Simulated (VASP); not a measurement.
## BeS in VASP 6.6.1, single-point calculation

INCAR

```
ISIF = 2
LREAL = .FALSE.
ENCUT = 520
NBANDS = 11
EDIFF = 1E-7
SIGMA = 0.02
PREC = Accurate
NSW = 0
ISMEAR = -1
LCHARG = .FALSE.
IBRION = -1
LMAXMIX = 6
LASPH = .TRUE.
NELM = 80
LWAVE = .FALSE.
GGA = PE
IVDW = 20
```

KPOINTS

```
KPOINTS created by Atomic Simulation Environment
0
Gamma
8 8 8
0 0 0
```

POSCAR

```
Be S
 1.0000000000000000
     0.0824000000000000    2.4256000000000002    2.3858000000000001
     2.5497000000000001    0.0215000000000000    2.4466999999999999
     2.5251000000000001    2.4619000000000000    0.0460000000000000
 Be  S
   1   1
Cartesian
  4.9317596100000003  2.4974359699999997  2.5254662600000000
  1.2409270500000000  1.3596297700000000  1.1834631400000000
```

The recommended PBE PAW datasets give the neutral cell 8 valence electrons.

Command

```
mpirun -np 1 vasp_std
```

Question: Predict the outcome of this run.

Answer: It converged. Results: gap between bands v and c on the k mesh 2.56 eV; least direct gap on the k mesh 4.73 eV; pressure 0.9 GPa; largest force 1.85 eV/Å. Band v is the last that the valence electrons fill when counted band by band, and c is the next.

OSZICAR

```
N       E                     dE             d eps       ncg     rms          rms(c)
DAV:   1     0.204473872742E+02    0.20447E+02   -0.37165E+03  5720   0.620E+02
DAV:   2    -0.878567947309E+01   -0.29233E+02   -0.27951E+02  7403   0.114E+02
DAV:   3    -0.100298738584E+02   -0.12442E+01   -0.12418E+01  7434   0.239E+01
DAV:   4    -0.100374874208E+02   -0.76136E-02   -0.76120E-02  6986   0.215E+00
DAV:   5    -0.100375534073E+02   -0.65986E-04   -0.65986E-04  7520   0.199E-01    0.569E+00
DAV:   6    -0.988363086876E+01    0.15392E+00   -0.15719E-01  6621   0.191E+00    0.384E+00
DAV:   7    -0.984165786401E+01    0.41973E-01   -0.13617E-01  7130   0.197E+00    0.120E+00
DAV:   8    -0.984297676751E+01   -0.13189E-02   -0.93690E-03  7178   0.542E-01    0.208E-01
DAV:   9    -0.984301669846E+01   -0.39931E-04   -0.64657E-04  7070   0.168E-01    0.529E-02
DAV:  10    -0.984307842535E+01   -0.61727E-04   -0.74690E-05  6947   0.564E-02    0.176E-02
DAV:  11    -0.984308845400E+01   -0.10029E-04   -0.13964E-05  7129   0.217E-02    0.129E-02
DAV:  12    -0.984308915006E+01   -0.69606E-06   -0.10573E-06  7108   0.629E-03    0.445E-03
DAV:  13    -0.984308910735E+01    0.42708E-07   -0.13979E-07  7202   0.233E-03
   1 F= -.10278011E+02 E0= -.10278011E+02  d E =-.116913E-10
```

On sound settings PBE gives a gap of 2.56 eV on its mesh and a pressure of 2.1 GPa for the intended cell.

Run time: the VASP run behind this (2 atoms in its input) needed 34 s of wall time on one MPI rank of Intel Xeon 6975P-C. The host was shared with other jobs.
